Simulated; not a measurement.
## How far is this Al2Cu3 from the hull?

All numbers below come from DFT PBE, scalar-relativistic, plane waves, PAW. All cells share a 420 eV cutoff and Γ-centred k meshes spaced at most about 0.3 Å⁻¹ (about 0.25 or finer for metals, 2π included). No spin polarisation.

Formation energies are uncorrected and refer to the elements' standard structures at the same level.

Temperature and zero-point effects are left out.

The competitors are the elements and 6 reference phases of this chemical system (from databases or known types: Al2Cu, Al3Cu, Al3Cu2, Al4Cu9, AlCu, AlCu3), relaxed at the same level; other known phases may be missing.

The candidate was reached from: Al and Cu ordered on hcp sites.

```
CELL_PARAMETERS angstrom
2.73938 0.00000 0.00000
-1.36969 2.37237 0.00000
0.00000 0.00000 20.91304
ATOMIC_POSITIONS crystal
Al 0.33333 0.66667 0.94399
Al 0.33333 0.66667 0.55601
Al 0.66667 0.33333 0.05601
Al 0.66667 0.33333 0.44399
Cu 0.33333 0.66667 0.75000
Cu 0.33333 0.66667 0.15353
Cu 0.33333 0.66667 0.34647
Cu 0.66667 0.33333 0.84647
Cu 0.66667 0.33333 0.25000
Cu 0.66667 0.33333 0.65353
```

Question: Where does it stand against these competitors?

Answer: Not stable. Its formation energy is -0.001 eV/atom. The lowest competing mixture at this composition is this:

| phase | space group | source | share of atoms | ΔE_f (eV/atom) |
| --- | --- | --- | --- | --- |
| AlCu | P-1 (No. 2) | Materials Project | 0.4800 | -0.220 |
| Al4Cu9 | P-43m (No. 215) | Materials Project | 0.5200 | -0.217 |

The mixture lies at -0.218 eV/atom, and the candidate lies 0.22 eV/atom above it. The candidate matches no cell in the subsets of the Crystallography Open Database and the Materials Project at hand. The margin is far too high for a likely synthesis.
